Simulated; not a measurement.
# Ti₅WN₆ (P-3m1)

Computed with DFT PBE, scalar-relativistic, plane waves, PAW.

Settings: cutoff 420 eV, Γ-centred mesh 12×12×4 on the computed 12-atom cell, Gaussian smearing of 0.10 eV; no spin polarisation.

The structure is relaxed at this level of theory with its symmetry kept, and needn't be the ground state of this composition.

```yaml
crystal:
  lattice:
    - [2.99712, 0.00000, 0.00000]
    - [-1.49856, 2.59558, 0.00000]
    - [0.00000, 0.00000, 14.93178]
  atoms:
    - { symbol: Ti, position: [0.66667, 0.33333, 0.67302] }
    - { symbol: Ti, position: [0.33333, 0.66667, 0.32698] }
    - { symbol: Ti, position: [0.66667, 0.33333, 0.16458] }
    - { symbol: Ti, position: [0.00000, 0.00000, 0.00000] }
    - { symbol: Ti, position: [0.33333, 0.66667, 0.83542] }
    - { symbol: W, position: [0.00000, 0.00000, 0.50000] }
    - { symbol: N, position: [0.33333, 0.66667, 0.58852] }
    - { symbol: N, position: [0.66667, 0.33333, 0.41148] }
    - { symbol: N, position: [0.00000, 0.00000, 0.24754] }
    - { symbol: N, position: [0.33333, 0.66667, 0.08199] }
    - { symbol: N, position: [0.66667, 0.33333, 0.91801] }
    - { symbol: N, position: [0.00000, 0.00000, 0.75246] }
```

```json
{"Space group": "P-3m1 (No. 164)", "Volume per atom": "9.68 Å³", "Formation energy from the elements' standard states (uncorrected)": "-1.407 eV/atom", "Kohn–Sham band gap": "none (metal)", "Density of states at the Fermi level": "6.3 states/eV per cell", "Orbital (Löwdin) character within 0.5 eV of the Fermi level": "Ti 3d 69 %, W 5d 15 %, N 2p 13 %"}
```

Spin-orbit coupling is left out, which matters for the bands of heavy elements.

The cell was found from a structure generator's guess, not taken from experiment. Löwdin shares on free-atom orbitals overweight diffuse shells.

Wall times with 12 atoms in the input, where recorded: PBE cell relaxation, 13 s; PBE single point, 19 s. They ran on 4 threads of Intel Xeon 6975P-C (Granite Rapids). Launch command: `dft run input.yaml --threads 4 --pin off --max-ram 8192MiB --backend cpu --events-out ev --progress --plain --runs-dir out`. The times give a sense of scale, and aren't a controlled comparison. The hosts were shared, and the program was a development build.
